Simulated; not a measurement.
**Relaxation of TiAl2**

Aim: in TiAl2, a borrowed structure type, volume estimated, relax cell and atoms, then read levels, charges and fields where it ends.

Program: an electronic-structure code. Level of theory: DFT, PBE, with U_eff = 2.28 eV on Ti d, spin-orbit coupling, plane waves, PAW. These are calculated values, not measurements.

## Step 1: The cell

It takes space group I4/mcm (No. 140, tetragonal). Conventional cell: a = 6.124 Å, b = 6.124 Å, c = 4.923 Å, α = 90.00°, β = 90.00°, γ = 90.00°. Ti (site symmetry 422) is surrounded by 2 Ti at 2.46 Å and 8 Al at 2.61 Å. Al (site symmetry m2m) has 4 Ti at 2.61 Å and 3 Al at 2.74 to 2.93 Å as nearest neighbours.

In its conventional cell, by symmetry (the run takes the cell typed in the input):

```cif
data_structure
_symmetry_space_group_name_H-M 'I4/mcm'
_symmetry_Int_Tables_number 140
_cell_length_a 6.1240
_cell_length_b 6.1240
_cell_length_c 4.9228
_cell_angle_alpha 90.000
_cell_angle_beta 90.000
_cell_angle_gamma 90.000
_cell_volume 184.62
loop_
_atom_site_label
_atom_site_type_symbol
_atom_site_symmetry_multiplicity
_atom_site_Wyckoff_symbol
_atom_site_fract_x
_atom_site_fract_y
_atom_site_fract_z
_atom_site_occupancy
Ti1 Ti 4 a 0.00000 0.00000 0.25000 1
Al1 Al 8 h 0.65810 0.15810 0.50000 1
```

The first density is read from a saved solution for the starting cell.

## Step 2: The relaxation

File input.yaml:

```yaml
crystal:
  lattice:
    - [0.0, 0.0, 4.9227979]
    - [3.06198604, -3.06198604, 2.46139945]
    - [3.06198604, 3.06198604, -2.46139945]
  atoms:
    - { symbol: Ti, position: [0.25, 0.0, 0.0], spin: 1, spin_axis: [0.0, 0.0, 1.0] }
    - { symbol: Ti, position: [0.75, 0.0, 0.0], spin: 1, spin_axis: [0.0, 0.0, 1.0] }
    - { symbol: Al, position: [0.6581, 0.5, 0.8162] }
    - { symbol: Al, position: [0.1581, 0.1838, 0.5] }
    - { symbol: Al, position: [0.3419, 0.5, 0.1838] }
    - { symbol: Al, position: [0.8419, 0.8162, 0.5] }
  symmetry: { detect: false }
kpoints:
  mp_grid: { grid: [5, 5, 5], shift: [0, 0, 0] }
magnetization:
  noncollinear: true
  spin_orbit: true
scf:
  occupations: { method: fermi_dirac }
  lower_state_search: "off"
hamiltonian:
  pseudopotentials: { kind: paw_fr }
  xc: pbe
  hubbard:
    projectors: all-electron-ortho-atomic
    sites: [{ species: Ti, l: d, u_eff: 2.28 }]
basis:
  ecutwfc: 420
  fft_grid_basis: typed
relax:
  max_steps: 80
  cell: { p_target: 0.0 }
output:
  forces: true
  stress: true
  eigenvalues: true
  bader: true
  populations: true
  elf: true
  write_potential: true
  volumetric_format: npy
  dos:
    e_range: [-12, 8]
    de: 0.05
    projected: { site_lists: { Al: [Al], Ti: [Ti] } }
    method: { smearing: { sigma: 0.1, scheme: gaussian } }
  write_density: true
checkpoint:
  read: saved_state
```

Run with:

```bash
dft run input.yaml --threads 2 --pin off --max-ram 2560MiB --backend cpu --events-out ev --progress --plain --runs-dir out
```

Output, shortened:

```text
Warning: checkpoint.read: basis.xc_grid differs: saved 1, current 2 (points along each axis for each point of the dense box; where the key is left out runs that use forces, runs that use the stress, dielectric runs by a finite field, finite-displacement phonons, runs of [...]
Warning: RAYON_NUM_THREADS=2 ignored (pool sized by the plan → 2); use --threads N
Ti: projections on atomic orbitals take those of the free atom [Ne] 3s2 3p6 3d2 4s2, of charge +0.00 (hamiltonian.pseudopotentials.projection_atoms); the dataset's partial waves leave at most 2.6e-10 of an orbital's norm unspanned inside its sphere
Al: projections on atomic orbitals take those of the free atom [Ne] 3s2 3p1, of charge +0.00 (hamiltonian.pseudopotentials.projection_atoms); the dataset's partial waves leave at most 2.8e-12 of an orbital's norm unspanned inside its sphere
the start keeps a symmetry that the run doesn't impose, so 6 atoms are moved at random by 1.00e-2 Å, to let the relaxation leave a saddle point. relax.escape_saddle: false keeps them in place
[...]
Pseudopotentials: kind: paw_fr
Pseudopotential: Ti, paw_fr, valence charge 12, recommended cutoff 420 eV (normal), Ti.paw#standard-fr
Pseudopotential: Al, paw_fr, valence charge 3, recommended cutoff 420 eV (normal), Al.paw#standard-fr
Functional definition: PBE
[...]
Crystal: 6 atoms, lattice volume = 92.310 Å³
Basis set: ecut = 420 eV, 1801 PW (Γ), exchange–correlation on 72×72×72 points (8 copies of the dense FFT grid, shifted against one another)
Bands: 48, of which v1, the nominal top of the filled ones, is band 36 counted from 1 (35 counted from 0)
Symmetry: 1 space group operations
k-points: 125
Projection manifold: j_resolved (fully-relativistic pseudo-atomic orbitals)
[...]
Starting moments: Σ|m| = 2 μB on 2 of 6 sites; this step starts from the density that it was given
[...]
SCF iter   1: F=—  HF=-7142.874148 eV  |F-HF|=—  |Δ(HF+E_count)|=         —  Δρ=2.80e-3  dr2=1.66e-3  dr2_m=1.67e-3  ethr=4.83e-6  |M|=2.86e0 ∫|m|=2.95e0 μB  |m|>n=0.0e0 m-floor=0.0e0 τ_xc=1.3e-2 mc-row=0.0e0  β_m=0.30  ⟨swp⟩=2.0  Hψ=39617  notcnv=0
[...]
spin=Noncollinear: Kerker preconditioning applied to the charge; magnetization (m_x, m_y, m_z) channels mix plain (no charge-response kernel on spin).
[...]
spin-set hold released at iteration 5 (site moments contracting): the magnetisation degrees of freedom join the quasi-Newton model from the next iteration; the mixer history was flushed
[...]
Projection manifold: j_resolved (fully-relativistic pseudo-atomic orbitals)
[...]
spin=Noncollinear: Kerker preconditioning applied to the charge; magnetization (m_x, m_y, m_z) channels mix plain (no charge-response kernel on spin).
[...]
SCF iter   4: F=—  HF=-7142.897260 eV  |F-HF|=—  |Δ(HF+E_count)|=   8.27e-6  Δρ=7.51e-5  dr2=5.87e-6  dr2_m=5.25e-7  ethr=6.75e-8  |M|=2.91e0 ∫|m|=2.97e0 μB  |m|>n=0.0e0 m-floor=0.0e0 τ_xc=6.6e-3 mc-row=0.0e0  β_m=0.77  ⟨swp⟩=2.7  Hψ=10799  notcnv=0
```

## Step 3: The output, continued

Output, continued, shortened:

```text
SCF iter   5: F=—  HF=-7142.897264 eV  |F-HF|=—  |Δ(HF+E_count)|=   3.33e-6  Δρ=8.25e-5  dr2=9.43e-6  dr2_m=3.58e-7  ethr=1.63e-8  |M|=2.91e0 ∫|m|=2.97e0 μB  |m|>n=0.0e0 m-floor=0.0e0 τ_xc=6.6e-3 mc-row=0.0e0  β_m=0.67  ⟨swp⟩=3.0  Hψ=12089  notcnv=0
[...]
relax step   1: F+E_penalty+E_count = -7142.89726797 eV  Δ(F+E_penalty+E_count) = +0.000e0 eV  max|allowed force component| = 1.540e-1 eV/Å  Δτ_max = 0.0000 Å  P = +24.383 GPa  Ω = 92.310 Å³  (10 SCF iters, dr2 threshold 1.00e-7 eV, accepted)
[...]
relax step   3: F+E_penalty+E_count = -7144.46839841 eV  Δ(F+E_penalty+E_count) = -3.032e-1 eV  max|allowed force component| = 1.673e-1 eV/Å  Δτ_max = 0.0447 Å  P = +1.619 GPa  Ω = 114.231 Å³  energy of the carried Pulay correction = -6.207e-3 eV  (9 SCF iters, dr2 threshold 6.00e-7 eV, accepted)
[...]
relax step   9: F+E_penalty+E_count = -7145.26826304 eV  Δ(F+E_penalty+E_count) = -3.558e-3 eV  max|allowed force component| = 8.201e-4 eV/Å  Δτ_max = 0.0053 Å  P = +0.038 GPa  Ω = 125.808 Å³  energy of the carried Pulay correction = -8.988e-3 eV  (8 SCF iters, dr2 threshold 6.00e-7 eV, accepted)
relax step  10: F+E_penalty+E_count = -7145.26857254 eV  Δ(F+E_penalty+E_count) = -3.095e-4 eV  max|allowed force component| = 2.245e-4 eV/Å  Δτ_max = 0.0007 Å  P = -0.000 GPa  Ω = 125.912 Å³  energy of the carried Pulay correction = -9.011e-3 eV  (7 SCF iters, dr2 threshold 4.69e-8 eV, accepted)
relax step  11: F+E_penalty+E_count = -7145.26858888 eV  Δ(F+E_penalty+E_count) = -1.634e-5 eV  max|allowed force component| = 8.981e-4 eV/Å  Δτ_max = 0.0004 Å  P = -0.002 GPa  Ω = 125.919 Å³  energy of the carried Pulay correction = -9.013e-3 eV  (8 SCF iters, accepted)
```

(Continued in part 2 of 2.)

Timing: the run behind this (6 atoms in its input) took 19 min (wall time) on 2 threads of Intel Xeon 6975P-C (Granite Rapids), with a peak memory of 2.6 GiB. The host was shared, and the program was a development build.
